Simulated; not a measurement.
Theory: DFT PBE, scalar-relativistic, plane waves, PAW. All cells share a 420 eV cutoff and Γ-centred k meshes spaced about 0.3 Å⁻¹ or finer (0.25 for metals, 2π included). No spin polarisation.

A search over trial structures of InGaSe gave this relaxed cell.

```
In Ga Se
1.0
     4.05755    0.00000    0.00000
    -2.02878    3.51394    0.00000
     0.00000    0.00000    5.35361
In Ga Se
1 1 1
Direct
  0.33333 0.66667 0.33996
  0.00000 0.00000 0.96726
  0.66667 0.33333 0.69278
```

**Question.** Is it a true minimum?

**Answer.** As far as tested, yes. The phonons on a 2×2×1 q mesh of the computed 3-atom cell show no imaginary mode. (Phonon run: 12×12×8 k mesh, Gaussian smearing of 0.10 eV.) With atoms moved at random, it ended within 5 meV/atom of its own energy, in a cell of lower symmetry. The optical modes at Γ run from 71 to 139 cm⁻¹. Around In lie 3 Se at 3.01 Å and 3 Ga at 3.08 Å; Ga is surrounded by 3 Se at 2.77 Å and 3 In at 3.08 Å; Se has 3 Ga at 2.77 Å and 3 In at 3.01 Å.

Phonons of metals hang on the k mesh and the smearing.

Wall-clock times, where recorded: PBE cell relaxation (3 atoms), 94 s on one thread; PBE phonon run, 4.3 min on 3 threads. They ran on Intel Xeon Platinum 8375C (Ice Lake). Each time covers all that its run computed. The hosts were shared, and the program was a development build.
